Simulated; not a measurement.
An input:

```yaml
crystal:
  lattice:
    - [-1.8627885667, 1.5585991408, 1.250866567]
    - [1.5585991408, -1.8627885667, 1.250866567]
    - [3.1563096742, 3.1563096742, -1.8079900576]
  atoms:
    - { symbol: Zn, position: [0.9496996301, 0.0503003699, 1.0] }
    - { symbol: Zn, position: [0.8003003699, 0.1996996301, 0.5] }
hamiltonian:
  xc: r2scan
  pseudopotentials:
    kind: paw
    paw:
      Zn: "pseudopotentials/Zn.paw"
basis:
  ecutwfc: 500
  fft_grid_basis: typed
kpoints:
  mp_grid: { grid: [17, 17, 8], shift: [0, 0, 0] }
magnetization:
  spin_polarized: false
scf:
  occupations: { method: fermi_dirac, width: 0.1 }
  lower_state_search: "off"
output:
  stress: true
```

and its output:

```
Warning: 4 symmetry operations that the atoms keep within the bar at which the run's group was sought (crystal.symmetry.tolerance 1.0e-5, or twice it) were not taken beside the 4 unitary ones that the detection took (of a slab, those that keep its plane). If the more symmetric cell is meant, write the vectors of crystal.lattice to more decimals, or, with the positions in fractional coordinates, give it by lengths and angles (which lays the cell in the standard orientation, to which the deck's other Cartesian keys then refer), with the lengths that are meant to be equal typed equal, the angles likewise, and each angle that the symmetry fixes typed at its exact value (of a frozen-density pass: in the run whose state it reads). The detection then takes those 4 too, where the atoms keep them as a group. The lattice (crystal.lattice as typed, or as saved on a frozen-density pass laid at its state's geometry) misses each of them by more than the tolerance, the farthest off changing a squared length by the fraction 7.5e-5. The run does not impose them: its cell is that one, or, where this deck is also told that its lattice was moved onto its group, that cell laid onto the operations that were taken. If the cell is strained on purpose, what lies past the tolerance is rightly left out.
Engine: dft, x86_64-unknown-linux-gnu
Pseudopotentials: kind: paw
Pseudopotential: Zn, paw, valence charge 12, recommended cutoff 500 eV (meta_gga) 
Functional definition: r2SCAN
  parameter k0 = 0.174
  parameter k1 = 0.065
  parameter a1 = 4.9479
  exchange = r2scan_x(k0 = k0, k1 = k1, a1 = a1)
  correlation = r2scan_c
Crystal: 2 atoms, lattice volume = 25.134 Å³
Basis set: ecut = 500 eV, 627 PW (Γ), exchange–correlation on 80×80×144 points (64 copies of the dense FFT grid, shifted against one another)
Bands: 16, of which v1, the nominal top of the filled ones, is band 12 counted from 1 (11 counted from 0)
Symmetry: 4 space group operations
Space group: C2/c (ITA 15), of the structure as read, at distance tolerance 2.9e-5 Å
k-points: 621 of 2312
Non-local potential: Zn, projectors of the file, l = 0: 2, l = 1: 2, l = 2: 3, l = 3: 1
PAW form: soft (Blöchl's): semilocal exchange-correlation on the pseudo side does not see the compensation charge
PAW frozen core: Zn, regenerated for the run's functional (the file was generated under x = pbe(κ = 0.804, μ = 0.2195149727645171), c = pbe(β = 0.06672455060314922))
PAW one-centre angular grid: Zn, 590 points (default); XC on 261 of its mesh's 2673 points in the sphere
Initial density: superposition of atomic densities (neutral atoms: chi_scale 0, normalization atom), corrected by the library's trained network
Initial wavefunctions: pseudopotential atomic-orbital guess
Functional: x = r2scan, c = r2scan; τ floored in thin density (d = 2e-4 eV/Å³)
SCF iter   1: F=-6651.115015 eV  HF=-6651.171601 eV  |F-HF|=5.66e-2  |Δ(HF+E_count)|=         —  Δρ=2.28e-2  dr2=6.24e-2  dr2_τ=4.19e-3  ethr=1.77e-3  ⟨swp⟩=5.3  Hψ=53595  notcnv=0
SCF iter   2: F=-6651.161943 eV  HF=-6651.167189 eV  |F-HF|=5.25e-3  |Δ(HF+E_count)|=   4.41e-3  Δρ=1.88e-3  dr2=4.66e-4  dr2_τ=2.75e-4  ethr=2.60e-4  ⟨swp⟩=2.3  Hψ=27457  notcnv=0
SCF iter   3: F=-6651.164522 eV  HF=-6651.165021 eV  |F-HF|=4.99e-4  |Δ(HF+E_count)|=   2.17e-3  Δρ=2.96e-3  dr2=1.08e-3  dr2_τ=2.64e-6  ethr=1.94e-6  ⟨swp⟩=3.1  Hψ=25937  notcnv=0
SCF iter   4: F=-6651.164702 eV  HF=-6651.164696 eV  |F-HF|=6.33e-6  |Δ(HF+E_count)|=   3.25e-4  Δρ=2.66e-4  dr2=7.55e-6  dr2_τ=1.84e-7  ethr=1.94e-6  ⟨swp⟩=2.0  Hψ=19855  notcnv=0
SCF iter   5: F=-6651.164710 eV  HF=-6651.164709 eV  |F-HF|=1.09e-6  |Δ(HF+E_count)|=   1.30e-5  Δρ=6.75e-5  dr2=4.70e-7  dr2_τ=1.49e-8  ethr=3.14e-8  ⟨swp⟩=2.1  Hψ=17884  notcnv=0
SCF iter   6: F=-6651.164710 eV  HF=-6651.164710 eV  |F-HF|=3.48e-8  |Δ(HF+E_count)|=   1.38e-6  Δρ=3.05e-5  dr2=1.10e-7  dr2_τ=6.73e-10  ethr=4.17e-10  ⟨swp⟩=5.8  Hψ=46504  notcnv=0
SCF iter   7: F=-6651.164710 eV  HF=-6651.164710 eV  |F-HF|=6.33e-10  |Δ(HF+E_count)|=   8.17e-9  Δρ=4.69e-6  dr2=2.74e-9  dr2_τ=2.46e-11  ethr=4.17e-10  ⟨swp⟩=4.8  Hψ=39214  notcnv=0
SCF 1 converged in 7 iterations: F = -6651.164710 eV  dr2 = 2.74e-9
SCF converged after 7 iterations
Free energy (F): -6651.164710 eV
Harris-Foulkes:  -6651.164710 eV  (|F-HF|=6.33e-10)
Internal energy: -6651.154967 eV  (E = F + TS)
E sigma→0 (E₀):  -6651.159839 eV
Entropy (-TS):   -0.009743 eV (-4.872 meV/atom)
Fermi energy:    14.269277 eV
--- Per-component energies (eV) ---
  E_band       = 149.234724
  E_kinetic    = 264.870997
  E_local      = -2824.864269  (includes V_loc(G=0)·N_el)
  E_nonlocal   = 1225.197251
  E_hartree    = 1196.709673
  E_xc         = -252.111786
  E_vxc        = -113.796222  (∫ρ·V_xc dr)
  E_paw        = -3689.255412  (= ΣΔE_a)
  E_vpaw       = -802.236764  (= ΣTr[D̂ρ^β])
  E_aug_tail   = -0.000119  (compensation charges beyond the density's cutoff)
  E_vtau       = 6.647959  (kinetic-family band-sum trace: ∫τ·v_τ [+ j·A + Jᵃ·Aᵃ] dr)
  E_ewald      = -2571.336064
  E_core_change = -0.365237  (= ΣΔE_core)
  E_smearing   = -0.009743  (= −TS)
  E_closure    = 0.000000  (closes the sum)
  Σ components = -6651.164710   (vs F -6651.164710, Δ=0.00e0)
--- Stress (GPa, compression-positive) ---
       14.173626       2.509292      -0.755655
        2.509292      14.173626      -0.755655
       -0.755655      -0.755655      19.764800
  P = ⅓ Tr σ = 16.0374 GPa (160.374 kbar)
```

Command:

```sh
dft run input.yaml --threads 1 --pin off --max-ram 3584MiB --backend cpu --events-out ev --progress --plain --runs-dir out
```

On 1 thread of Intel(R) Xeon(R) Platinum 8259CL CPU @ 2.50GHz (Skylake/Cascade Lake) (shared host) this took about 48 s of wall time and 48 s of CPU time.
